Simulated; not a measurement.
The calculation used DFT PBE, scalar-relativistic, plane waves, PAW. All cells share a 420 eV cutoff and Γ-centred k meshes spaced at most about 0.3 Å⁻¹ (about 0.25 or finer for metals, 2π included). No spin polarisation in the final relaxations.

These are static total energies at zero pressure. All come from trial cells, and lower structures may exist.

Question: These unrelaxed guesses for AlIn₂Sb₃ are each relaxed within their symmetry. Order them by the energy at which they end, lowest first.
A.

Space group Pmm2 (No. 25). a = 2.958 Å, b = 5.693 Å, c = 9.320 Å, α = 90.00°, β = 90.00°, γ = 90.00°
| atom | site | symmetry | x | y | z |
| --- | --- | --- | --- | --- | --- |
| Al | 1a | mm2 | 0.0000 | 0.0000 | 0.3333 |
| In | 1a | mm2 | 0.0000 | 0.0000 | 0.0000 |
| In | 1a | mm2 | 0.0000 | 0.0000 | 0.6667 |
| Sb | 1b | mm2 | 0.0000 | 0.5000 | 0.2500 |
| Sb | 1b | mm2 | 0.0000 | 0.5000 | 0.5833 |
| Sb | 1b | mm2 | 0.0000 | 0.5000 | 0.9167 |

B.

Space group I-4m2 (No. 119). a = 4.198 Å, b = 4.198 Å, c = 17.810 Å, α = 90.00°, β = 90.00°, γ = 90.00°
```csv
atom,site,symmetry,x,y,z
Al,2b,-4m2,0.5000,0.5000,0.0000
In,4e,2mm.,0.5000,0.5000,0.3333
Sb,4f,2mm.,0.0000,0.5000,0.0833
Sb,2d,-4m2,0.5000,0.0000,0.2500
```

C.

Space group P3m1 (No. 156). a = 4.188 Å, b = 4.188 Å, c = 20.667 Å, α = 90.00°, β = 90.00°, γ = 120.00°
```json
{"atom": "Al", "site": "1b", "symmetry": "3m.", "x": "0.3333", "y": "0.6667", "z": "0.0001"}
{"atom": "Al", "site": "1b", "symmetry": "3m.", "x": "0.3333", "y": "0.6667", "z": "0.6668"}
{"atom": "In", "site": "1c", "symmetry": "3m.", "x": "0.6667", "y": "0.3333", "z": "0.1668"}
{"atom": "In", "site": "1c", "symmetry": "3m.", "x": "0.6667", "y": "0.3333", "z": "0.5001"}
{"atom": "In", "site": "1c", "symmetry": "3m.", "x": "0.6667", "y": "0.3333", "z": "0.8335"}
{"atom": "In", "site": "1b", "symmetry": "3m.", "x": "0.3333", "y": "0.6667", "z": "0.3335"}
{"atom": "Sb", "site": "1c", "symmetry": "3m.", "x": "0.6667", "y": "0.3333", "z": "0.2916"}
{"atom": "Sb", "site": "1c", "symmetry": "3m.", "x": "0.6667", "y": "0.3333", "z": "0.6249"}
{"atom": "Sb", "site": "1c", "symmetry": "3m.", "x": "0.6667", "y": "0.3333", "z": "0.9582"}
{"atom": "Sb", "site": "1b", "symmetry": "3m.", "x": "0.3333", "y": "0.6667", "z": "0.1249"}
{"atom": "Sb", "site": "1b", "symmetry": "3m.", "x": "0.3333", "y": "0.6667", "z": "0.4582"}
{"atom": "Sb", "site": "1b", "symmetry": "3m.", "x": "0.3333", "y": "0.6667", "z": "0.7916"}
```

Answer: B (ends in I-4m2, 0 meV/atom), C (ends in P3m1, 16 meV/atom), A (ends in Pmmm, 255 meV/atom).

Spin–orbit coupling, which can matter for Sb, is left out. Cells relaxed within their symmetry can be saddle points. Some structure types and database cells were kept out of the candidates from the start, so a known form may be missing.

Timing: 3 of the runs behind this (PBE cell relaxation; inputs of 6 to 12 atoms) took 6.5 to 17 min of wall time each, on one thread of Intel Xeon at 2.5 GHz (Skylake/Cascade Lake). Launch command: `dft run input.yaml --threads 1 --pin off --max-ram 2560MiB --backend cpu --events-out ev --progress --plain --runs-dir out`. The hosts were shared, and the program was a development build.
